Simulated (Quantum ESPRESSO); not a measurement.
# blue phosphorene, 1 layer, stepped through the field along the normal, part 3 of 4

Aim: how the results for blue phosphorene, 1 layer change with the field along the normal.

Quantum ESPRESSO 7.5; plane-wave DFT, PBE, GBRV ultrasoft pseudopotentials.

So far. Step 2 (Variable-cell relaxation of the reference):  The last row is no step: it is a fresh SCF in the final cell with a new plane-wave basis, +0 meV from the row before.

## Step 5: Bands along a path, 0 V/Å

Bands along a path place the edges.

m0.bands.in

```
&control
  prefix = 'm0.bands'
  outdir = './out'
  pseudo_dir = './pseudo'
  calculation = 'bands'
  tefield = .true.
  dipfield = .true.
/
&system
  ibrav = 0
  nat = 2
  ntyp = 1
  ecutwfc = 40
  ecutrho = 200
  occupations = 'smearing'
  smearing = 'fd'
  degauss = 0.002
  edir = 3
  emaxpos = 0.97
  eopreg = 0.04
  eamp = 0.0
  nbnd = 11
/
&electrons
  conv_thr = 1e-07
  mixing_beta = 0.4
  electron_maxstep = 120
  mixing_mode = 'local-TF'
/
ATOMIC_SPECIES
  P   30.9738  p_pbe_v1.5.uspp.F.UPF
CELL_PARAMETERS angstrom
  3.25302999600000 0.00000000000000 0.00000000000000
  -1.62651499800000 2.81720661600000 0.00000000000000
  0.00000000000000 0.00000000000000 18.24000000000000
ATOMIC_POSITIONS crystal
  P   0.666666666700 0.333333333300 0.465873139800
  P   0.333333333300 0.666666666700 0.534126860200
K_POINTS crystal_b
4
  0.0000000000 0.0000000000 0.0000000000 10
  0.5000000000 0.0000000000 0.0000000000 10
  0.3333333333 0.3333333333 0.0000000000 10
  0.0000000000 0.0000000000 0.0000000000 1
```

Run with:

```sh
cp -r out/m0.scf.save out/m0.bands.save
cp out/m0.scf.xml out/m0.bands.xml
OMP_NUM_THREADS=1 mpirun -n 4 pw.x -nk 4 -in m0.bands.in > m0.bands.out
```

Output:

```text
[banner, memory and clock lines left out]
Program PWSCF v.7.5 starts

          URL

     Presently no symmetry can be used with electric field

     Atomic positions and unit cell read from directory:
     ./out/m0.bands.save/

     G-vector sticks info

     bravais-lattice index     =            0
     lattice parameter (alat)  =       6.1473  a.u.
     unit-cell volume          =    1128.0496 (a.u.)^3
     number of atoms/cell      =            2
     number of atomic types    =            1
     number of electrons       =        10.00
     number of Kohn-Sham states=           11
     kinetic-energy cutoff     =      40.0000  Ry
     charge density cutoff     =     200.0000  Ry
     Exchange-correlation=  SLA  PW   PBX  PBC
                           (   1   4   3   4   0   0   0)

     celldm(1)=   6.147336  celldm(2)=   0.000000  celldm(3)=   0.000000
     celldm(4)=   0.000000  celldm(5)=   0.000000  celldm(6)=   0.000000

     crystal axes: (cart. coord. in units of alat)
               a(1) = (   1.000000   0.000000   0.000000 )
               a(2) = (  -0.500000   0.866025   0.000000 )
               a(3) = (   0.000000   0.000000   5.607080 )

     reciprocal axes: (cart. coord. in units 2 pi/alat)
               b(1) = (  1.000000  0.577350 -0.000000 )
               b(2) = (  0.000000  1.154701  0.000000 )
               b(3) = (  0.000000 -0.000000  0.178346 )

     PseudoPot. # 1 for P  read from file:
     ./pseudo/p_pbe_v1.5.uspp.F.UPF
     Pseudo is Ultrasoft + core correction, Zval =  5.0
     Generated by new atomic code, or converted to UPF format
     Using radial grid of  903 points,  6 beta functions with:
                l(1) =   0
                l(2) =   0
                l(3) =   1
                l(4) =   1
                l(5) =   2
                l(6) =   2
     Q(r) pseudized with  8 coefficients,  rinner =    1.300   1.300   1.300
                                                       1.300   1.300

     atomic species   valence    mass     pseudopotential
     P                 5.00    30.97380     P ( 1.00)

     No symmetry found

   Cartesian axes

     site n.     atom                  positions (alat units)
         1        P      tau(   1) = (   0.5000000   0.2886751   2.6121880  )
         2        P      tau(   2) = (  -0.0000000   0.5773503   2.9948921  )

     number of k points=    31  Fermi-Dirac smearing, width (Ry)=  0.0020
                       cart. coord. in units 2pi/alat
        k(    1) = (   0.0000000   0.0000000   0.0000000), wk =   0.0645161
        k(    2) = (   0.0500000   0.0288675   0.0000000), wk =   0.0645161
        k(    3) = (   0.1000000   0.0577350   0.0000000), wk =   0.0645161
        k(    4) = (   0.1500000   0.0866025   0.0000000), wk =   0.0645161
        k(    5) = (   0.2000000   0.1154701   0.0000000), wk =   0.0645161
        k(    6) = (   0.2500000   0.1443376   0.0000000), wk =   0.0645161
        k(    7) = (   0.3000000   0.1732051   0.0000000), wk =   0.0645161
        k(    8) = (   0.3500000   0.2020726   0.0000000), wk =   0.0645161
        k(    9) = (   0.4000000   0.2309401   0.0000000), wk =   0.0645161
        k(   10) = (   0.4500000   0.2598076   0.0000000), wk =   0.0645161
        k(   11) = (   0.5000000   0.2886751   0.0000000), wk =   0.0645161
        k(   12) = (   0.4833333   0.3175426   0.0000000), wk =   0.0645161
        k(   13) = (   0.4666667   0.3464102   0.0000000), wk =   0.0645161
        k(   14) = (   0.4500000   0.3752777   0.0000000), wk =   0.0645161
        k(   15) = (   0.4333333   0.4041452   0.0000000), wk =   0.0645161
        k(   16) = (   0.4166667   0.4330127   0.0000000), wk =   0.0645161
        k(   17) = (   0.4000000   0.4618802   0.0000000), wk =   0.0645161
        k(   18) = (   0.3833333   0.4907477   0.0000000), wk =   0.0645161
        k(   19) = (   0.3666667   0.5196152   0.0000000), wk =   0.0645161
        k(   20) = (   0.3500000   0.5484828   0.0000000), wk =   0.0645161
        k(   21) = (   0.3333333   0.5773503   0.0000000), wk =   0.0645161
        k(   22) = (   0.3000000   0.5196152   0.0000000), wk =   0.0645161
        k(   23) = (   0.2666667   0.4618802   0.0000000), wk =   0.0645161
        k(   24) = (   0.2333333   0.4041452   0.0000000), wk =   0.0645161
        k(   25) = (   0.2000000   0.3464102   0.0000000), wk =   0.0645161
        k(   26) = (   0.1666667   0.2886751   0.0000000), wk =   0.0645161
        k(   27) = (   0.1333333   0.2309401   0.0000000), wk =   0.0645161
        k(   28) = (   0.1000000   0.1732051   0.0000000), wk =   0.0645161
        k(   29) = (   0.0666667   0.1154701   0.0000000), wk =   0.0645161
        k(   30) = (   0.0333333   0.0577350   0.0000000), wk =   0.0645161
        k(   31) = (   0.0000000   0.0000000   0.0000000), wk =   0.0645161

     Dense  grid:    53765 G-vectors     FFT dimensions: (  27,  27, 160)

     Smooth grid:    38635 G-vectors     FFT dimensions: (  25,  25, 144)

     The potential is recalculated from file :
     ./out/m0.bands.save/charge-density

     negative rho (up, down):  1.717E-04 0.000E+00

     Adding external electric field

     Computed dipole along edir(3) :
        Dipole               -0.0000 Ry au,         -0.0001 Debye
        Dipole field         -0.0000 Ry au,

        Potential amp.        0.0000 Ry
        Total length         33.0899 bohr

     Starting wfcs are    8 randomized atomic wfcs +    3 random wfcs

     Band Structure Calculation
     Davidson diagonalization with overlap

     ethr =  1.00E-09,  avg # of iterations = 73.4

     End of band structure calculation

          k = 0.0000 0.0000 0.0000 (  4845 PWs)   bands (ev):

   -17.5846  -9.8199  -3.8206  -3.3812  -3.3812   0.6538   0.6538   0.6600
     1.9865   2.4119   3.3136

          k = 0.0500 0.0289 0.0000 (  4831 PWs)   bands (ev):

   -17.5435  -9.7905  -3.7954  -3.7486  -3.4800   0.5371   0.7797   1.0130
     2.0390   2.4559   3.3516

          k = 0.1000 0.0577 0.0000 (  4809 PWs)   bands (ev):

   -17.4204  -9.7064  -4.5904  -3.7362  -3.7226   0.2255   1.1028   1.7573
     2.2183   2.5881   3.4604

          k = 0.1500 0.0866 0.0000 (  4811 PWs)   bands (ev):

   -17.2161  -9.5843  -5.5812  -4.0721  -3.6141  -0.1943   1.5024   2.2736
     2.5389   2.8691   3.6583

          k = 0.2000 0.1155 0.0000 (  4791 PWs)   bands (ev):

   -16.9324  -9.4717  -6.5392  -4.4251  -3.4956  -0.6404   1.8526   2.2796
     2.7042   3.2237   4.0313

          k = 0.2500 0.1443 0.0000 (  4819 PWs)   bands (ev):

   -16.5721  -9.5050  -7.2735  -4.7570  -3.4192  -1.0384   1.7110   2.0708
     3.1097   3.5992   4.3819

          k = 0.3000 0.1732 0.0000 (  4817 PWs)   bands (ev):

   -16.1406  -9.9051  -7.5384  -5.0461  -3.4727  -1.3061   1.1035   2.1533
     3.6104   3.9786   4.5715

          k = 0.3500 0.2021 0.0000 (  4819 PWs)   bands (ev):

   -15.6482 -10.6137  -7.3801  -5.2798  -3.7247  -1.3938   0.6219   2.1501
     3.8695   4.2491   4.8856

          k = 0.4000 0.2309 0.0000 (  4824 PWs)   bands (ev):

   -15.1196 -11.3868  -7.0367  -5.4508  -4.1282  -1.3626   0.3222   2.1141
     3.5005   4.9194   5.5086

          k = 0.4500 0.2598 0.0000 (  4840 PWs)   bands (ev):

   -14.6266 -12.0488  -6.6757  -5.5548  -4.5396  -1.3163   0.1957   2.0805
     3.1777   5.6829   6.2272

          k = 0.5000 0.2887 0.0000 (  4828 PWs)   bands (ev):

   -14.3869 -12.3476  -6.5008  -5.5897  -4.7345  -1.3000   0.1703   2.0675
     3.0526   6.4592   6.4796

          k = 0.4833 0.3175 0.0000 (  4836 PWs)   bands (ev):

   -14.3728 -12.3450  -6.5217  -5.6678  -4.7302  -1.1614   0.1549   2.0238
     3.0676   6.4734   6.5167

          k = 0.4667 0.3464 0.0000 (  4832 PWs)   bands (ev):

   -14.3307 -12.3381  -6.6156  -5.8333  -4.7179  -0.7842   0.1037   1.9126
     3.1133   6.5152   6.6148

          k = 0.4500 0.3753 0.0000 (  4830 PWs)   bands (ev):

   -14.2606 -12.3300  -6.8503  -5.9425  -4.7003  -0.2473   0.0030   1.7819
     3.1927   6.5806   6.7478

          k = 0.4333 0.4041 0.0000 (  4826 PWs)   bands (ev):

   -14.1625 -12.3264  -7.2103  -5.9452  -4.6817  -0.1585   0.3760   1.6829
     3.3128   6.6488   6.8987

          k = 0.4167 0.4330 0.0000 (  4816 PWs)   bands (ev):

   -14.0367 -12.3357  -7.6119  -5.8792  -4.6693  -0.3750   1.0211   1.6456
     3.4903   6.5580   6.9864

          k = 0.4000 0.4619 0.0000 (  4822 PWs)   bands (ev):

   -13.8833 -12.3698  -7.9951  -5.7716  -4.6728  -0.6195   1.6135   1.6733
     3.7594   6.1906   7.0797

          k = 0.3833 0.4907 0.0000 (  4844 PWs)   bands (ev):

   -13.7027 -12.4429  -8.3221  -5.6338  -4.7048  -0.8554   1.7557   2.0617
     4.1639   5.8255   7.2607

          k = 0.3667 0.5196 0.0000 (  4828 PWs)   bands (ev):

   -13.4951 -12.5687  -8.5669  -5.4715  -4.7788  -1.0481   1.8802   2.3016
     4.6698   5.6138   7.1557

          k = 0.3500 0.5485 0.0000 (  4826 PWs)   bands (ev):

   -13.2610 -12.7552  -8.7146  -5.2883  -4.9053  -1.1722   2.0362   2.3381
     4.9621   5.8625   6.8477

          k = 0.3333 0.5774 0.0000 (  4806 PWs)   bands (ev):

   -13.0011 -13.0011  -8.7625  -5.0875  -5.0874  -1.2143   2.2143   2.2143
     4.9849   6.4986   6.4987

          k = 0.3000 0.5196 0.0000 (  4836 PWs)   bands (ev):

   -13.6247 -12.4072  -8.5962  -5.5873  -4.6471  -1.0590   1.6988   2.5945
     4.9146   5.8261   6.0070

          k = 0.2667 0.4619 0.0000 (  4820 PWs)   bands (ev):

   -14.3284 -11.7242  -8.1703  -6.1733  -4.1882  -0.6548   1.1001   2.8956
     4.4400   5.3538   5.9546

          k = 0.2333 0.4041 0.0000 (  4834 PWs)   bands (ev):

   -15.0270 -10.9758  -7.5717  -6.7353  -3.7710  -0.0976   0.6010   2.9413
     3.8638   4.9701   5.3580

          k = 0.2000 0.3464 0.0000 (  4832 PWs)   bands (ev):

   -15.6731 -10.2230  -7.1625  -6.8584  -3.4777   0.2960   0.5087   2.7646
     3.4261   4.1963   4.7631

          k = 0.1667 0.2887 0.0000 (  4832 PWs)   bands (ev):

   -16.2413  -9.6324  -7.2655  -6.0773  -3.3699   0.2028   0.9812   2.6645
     3.2013   3.5220   4.1345

          k = 0.1333 0.2309 0.0000 (  4792 PWs)   bands (ev):

   -16.7176  -9.4339  -6.8094  -5.2793  -3.4243   0.2420   1.0959   2.8001
     3.0184   3.1210   3.7398

          k = 0.1000 0.1732 0.0000 (  4794 PWs)   bands (ev):

   -17.0941  -9.5231  -5.9113  -4.5312  -3.5565   0.3293   0.9686   2.4837
     2.8995   2.9368   3.6459

          k = 0.0667 0.1155 0.0000 (  4805 PWs)   bands (ev):

   -17.3658  -9.6712  -4.8459  -3.9170  -3.6918   0.4509   0.8081   2.0510
     2.3527   2.6411   3.5005

          k = 0.0333 0.0577 0.0000 (  4827 PWs)   bands (ev):

   -17.5298  -9.7808  -3.8531  -3.7870  -3.5178   0.5878   0.6951   1.1540
     2.0572   2.4704   3.3640

          k = 0.0000 0.0000 0.0000 (  4845 PWs)   bands (ev):

   -17.5846  -9.8199  -3.8206  -3.3812  -3.3812   0.6538   0.6538   0.6600
     1.9865   2.4119   3.3136

     XML data file, pseudopotentials, collected wavefunctions

                                        0.00s GPU  (     589 calls)
```

It took 11 s on 4 MPI ranks of Arm Neoverse V1, shared host; peak memory 0.24 GiB; 44 s of CPU time.

Read from the output:

- conduction bottom, on the run's zero: -1.394 eV
- gap by band count: 1.976 eV

Band numbers count within the set of bands kept for display. Electronic bands along the path, in eV, zero at the highest filled level of the SCF mesh; v1 is the highest filled band, c1 the lowest empty one:

```csv
point,v4,v3,v2,v1,c1,c2,c3,c4
Γ,-6.45,-0.45,-0.01,-0.01,4.02,4.02,4.03,5.36
halfway,-6.14,-3.90,-1.39,-0.05,2.33,5.08,5.44,6.48
M,-8.98,-3.13,-2.22,-1.36,2.07,3.54,5.44,6.42
halfway,-8.97,-4.24,-2.51,-1.30,2.99,4.39,5.02,6.86
K,-9.63,-5.39,-1.72,-1.72,2.16,5.58,5.58,8.35
halfway,-6.26,-3.90,-2.71,0.00,3.57,4.35,6.03,6.57
Γ,-6.45,-0.45,-0.01,-0.01,4.02,4.02,4.03,5.36
```

The electronic bands as a text plot (rows in eV, shown from -8.0 to 6.7 only):

```
    6.4 |+    ++++++      +++++++++          ++++++++++++++     +
    5.8 |+++++++++  ++++++            +++++++       ++   ++++++++
    5.2 |+++++++++++      +++++++++++++++  ++              ++++++
    4.5 | ++++      ++             +         ++     +++++++  +++
    3.9 |+++          ++++        +            +++++     ++++++++
    3.3 |   ++++          +++++++++            +++  +++++
    2.7 |       ++             +   +++       ++
    2.1 |         +++++++++++++       +++++++
    1.5 |
    0.9 |
    0.3 |*                                          **          *
   -0.4 |***************                       *****  ***********
   -1.0 |   ******      ****                 **          **
   -1.6 |         ****      *****************              **
   -2.2 |     **      **********    *****  **         ***
   -2.8 |                       ****         **     **   **
   -3.4 |       **      **********             *****  ***
   -4.0 |         ******          **           *******
   -4.6 |                           *        **
   -5.2 |                            ********
   -5.9 |       ****                                  *****
   -6.5 |*******    **                              **     ******
   -7.1 |             **                          **
   -7.7 |                                      ***
         Γ                   M           K                      Γ
```

Along this path the valence top lies between K and Γ and the conduction bottom between Γ and M.

## Step 6: Self-consistent run, 0.05 V/Å

m1.scf.in

```
&control
  prefix = 'm1.scf'
  outdir = './out'
  pseudo_dir = './pseudo'
  calculation = 'scf'
  tprnfor = .true.
  tefield = .true.
  dipfield = .true.
/
&system
  ibrav = 0
  nat = 2
  ntyp = 1
  ecutwfc = 40
  ecutrho = 200
  occupations = 'smearing'
  smearing = 'fd'
  degauss = 0.002
  edir = 3
  emaxpos = 0.97
  eopreg = 0.04
  eamp = 0.00097235
  nbnd = 11
/
&electrons
  conv_thr = 1e-09
  mixing_beta = 0.4
  electron_maxstep = 120
  mixing_mode = 'plain'
  startingpot = 'file'
/
ATOMIC_SPECIES
  P   30.9738  p_pbe_v1.5.uspp.F.UPF
CELL_PARAMETERS angstrom
  3.25302999600000 0.00000000000000 0.00000000000000
  -1.62651499800000 2.81720661600000 0.00000000000000
  0.00000000000000 0.00000000000000 18.24000000000000
ATOMIC_POSITIONS crystal
  P   0.666666666700 0.333333333300 0.465873139800
  P   0.333333333300 0.666666666700 0.534126860200
K_POINTS automatic
  12 12 1 0 0 0
```

Run with:

```sh
cp -r out/m0.scf.save out/m1.scf.save
OMP_NUM_THREADS=1 mpirun -n 4 pw.x -nk 4 -in m1.scf.in > m1.scf.out
```

Output:

```text
[banner, memory and clock lines left out]
Program PWSCF v.7.5 starts
[...]
number of electrons       =        10.00
     number of Kohn-Sham states=           11
     kinetic-energy cutoff     =      40.0000  Ry
     charge density cutoff     =     200.0000  Ry
[...]
number of k points=    74  Fermi-Dirac smearing, width (Ry)=  0.0020
[...]
Dense  grid:    53765 G-vectors     FFT dimensions: (  27,  27, 160)
[...]
The initial density is read from file :
[...]
negative rho (up, down):  1.717E-04 0.000E+00
[...]
Starting wfcs are    8 randomized atomic wfcs +    3 random wfcs
[...]
negative rho (up, down):  1.713E-04 0.000E+00
[...]
estimated scf accuracy    <       0.00063426 Ry
[...]
negative rho (up, down):  1.713E-04 0.000E+00
[...]
estimated scf accuracy    <       0.00222713 Ry
[...]
negative rho (up, down):  1.715E-04 0.000E+00
[...]
estimated scf accuracy    <       0.00000137 Ry
[...]
negative rho (up, down):  1.715E-04 0.000E+00
[...]
estimated scf accuracy    <       0.00000064 Ry
[...]
negative rho (up, down):  1.716E-04 0.000E+00
[...]
estimated scf accuracy    <       0.00000001 Ry
[...]
negative rho (up, down):  1.716E-04 0.000E+00
[...]
Computed dipole along edir(3) :
        Dipole                0.0180 Ry au,          0.0457 Debye
        Dipole field          0.0002 Ry au,
        E field amplitude [Ha a.u.]:  9.7235E-04
        Potential amp.        0.0511 Ry
        Total length         33.0899 bohr
[...]
the Fermi energy is    -2.1747 ev
!    total energy              =     -31.03212053 Ry
     estimated scf accuracy    <          2.8E-10 Ry
     smearing contrib. (-TS)   =      -0.00000000 Ry
     internal energy E=F+TS    =     -31.03212053 Ry
[...]
one-electron contribution =    -148.64801321 Ry
     hartree contribution      =      75.76316451 Ry
     xc contribution           =     -11.78338051 Ry
     ewald contribution        =      53.63614005 Ry
     electric field correction =      -0.00003137 Ry
     convergence has been achieved in   6 iterations
     negative rho (up, down):  1.716E-04 0.000E+00
[...]
Total force =     0.001911     Total SCF correction =     0.000025
[...]
```

Wall time 17 s (4 MPI ranks); peak memory 0.32 GiB.

Numbers from this step:

```
free energy                          : -422.2135 eV
Fermi energy                         : -2.175 eV
dipole along the normal              : 0.009514 e·Å
valence top, on the run's zero       : -3.363 eV
conduction bottom, on the run's zero : -1.376 eV
gap by band count                    : 1.987 eV
```

(Part 3 of 4 ends here.)

[Logs are printed without paths, hosts, clocks, repeated set-up lines and the standing remarks that a program may print on its own settings, such as how far it seeks lower states.]

[Hosts, paths, dates, database ids (printed as entryN), source tags and the programs' standing remarks are cut or masked in the printed files.]

[Maps of the electrostatic potential energy from the unnamed code leave out the sawtooth potential of an applied field or a dipole correction, so their vacuum need not be flat; planar profiles and work functions include it.]
